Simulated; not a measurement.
## Charge transition levels of O started on a N site in wurtzite BN

Supercell of 96 atoms (a = 7.623 Å, b = 8.802 Å, c = 8.407 Å, α = 90.00°, β = 90.00°, γ = 90.00°), the single k point (¼, ¼, ¼) without its symmetry partners, the program with PAW and plane waves, without spin–orbit coupling. Each charge state was relaxed with PBEsol; other functionals are single points on PBEsol atoms; where several starts ran, each row takes the lowest. The valence top and gap of the host come from its small cell on a dense mesh, with the band extrema sought between the mesh points, lined up by the mean potential. Energies hold the monopole and alignment terms (assumed dielectric constant 7) and put the Fermi level at the host's valence top.

PBEsol (host gap 4.96 eV):

```csv
charge,energy less that of q = +1 (eV),moment (μB),nearest atoms to the placed atom or the middle of the vacant sites (Å)
+1,0.000,0 (no spin),"B 1.63, B 1.64, B 1.64, B 1.66"
0*,4.924,1.0,"B 1.52, B 1.52, B 1.52, B 2.11"
−1*,10.868,0 (no spin),"B 1.48, B 1.49, B 1.50, B 2.20"
```

(1) Where do the PBEsol transition levels lie? A level (q/q′) is [E(q′) − E(q)]/(q − q′).

HSE06 (host gap 6.52 eV):

```tsv
charge	energy less that of q = +1 (eV)	moment (μB)	nearest atoms to the placed atom or the middle of the vacant sites (Å)
+1	0.000	0 (no spin)	B 1.63, B 1.64, B 1.64, B 1.66
0	5.865	1.0	B 1.52, B 1.52, B 1.52, B 2.11
−1	13.130	0 (no spin)	B 1.48, B 1.49, B 1.50, B 2.20
```

(2) Where do the HSE06 transition levels lie? A level (q/q′) is [E(q′) − E(q)]/(q − q′).

(3) By HSE06 the formation energies against the elements at the valence top are -2.77 eV (q = +1), 3.10 eV (q = 0), 10.36 eV (q = −1). Which of these states is stable with the Fermi level 1.63 eV above the valence top?

* the charge sits partly or wholly in a band of the host, so this cell can't place a level with this state, and a match or miss with it says little.

A level within a few tenths of an eV of an edge may be shallow, or near the edge only because that functional's gap is too small. A cell of this size at one k point can't place a shallow carrier.

Semilocal functionals tend to spread a hole or an electron that a hybrid traps, and a hybrid on PBEsol atoms lacks the distortion that traps it.

By PBEsol the host's top filled band at this k point lies 0.33 eV below the valence top and its lowest empty band 0.93 eV above the conduction edge. A charge in those bands shifts the levels by as much, and the point-charge term doesn't apply to it.

A level outside the gap means that one of its two charge states isn't stable for a Fermi level in the gap, in this cell.

## Answers

(1) Among the charges computed, from the valence top: (+1/0) at 4.92 eV (with a starred state); (0/−1) at 5.94 eV (with a starred state), above the gap.

(2) Among the charges computed, from the valence top: (+1/0) at 5.86 eV; (0/−1) at 7.27 eV, above the gap.

(3) E(q) + q·E_F gives -1.14 eV (q = +1), 3.10 eV (q = 0), 8.73 eV (q = −1), so q = +1 (charges beyond the list could lie lower).

Oxygen brings one electron more than the nitrogen it replaces, and HSE06 makes it a donor whose (+1/0) level lies high in the gap yet too far below the conduction edge for easy thermal ionisation. The geometry suggests why. In the positive state, isoelectronic with nitrogen on that site, oxygen keeps four similar but stretched contacts to boron. With the electron added, three shorten to 1.52 Å and the fourth opens to 2.11 Å, too long for a normal B–O bond. Oxygen thereby gains lone-pair character, and the unpaired electron probably settles largely on the boron left behind, in a state pulled below the conduction band.

At the Fermi level considered, the positive state is clearly the lowest of the three, so oxygen would compensate acceptors and hinder p-type doping. Its negative formation energy there doesn't by itself imply unlimited uptake: boron oxide is very stable, and equilibrium with it would lower the oxygen chemical potential and make incorporation costlier than the elemental reference suggests.

Wall times, where recorded: PBEsol single point (5 runs, 2 to 96 atoms), 0.7 to 3.6 s each on 7 to 8 threads, plus one NVIDIA GB300 GPU for 4 of the runs; PBEsol relaxation (3 runs, 96 atoms), 4.5 to 12 s each on one NVIDIA GB200 GPU, with 8 threads; HSE06 single point (8 runs, 2 to 96 atoms), 3.9 s to 12 min each on 7 to 8 threads, plus one NVIDIA GB200 or GB300 GPU for 7 of the runs. They ran on 7 to 8 threads of Arm Neoverse V2, plus one NVIDIA GB200 or GB300 GPU for 14 of the runs. Launch command of the longest: `dft run in.yaml --threads 8 --pin off --max-ram 118750MiB --runs-dir r --events-out ev --progress --plain --backend cuda --devices 0,`. Each time covers all that its run computed. The machines were shared with other jobs. The program was a development build.
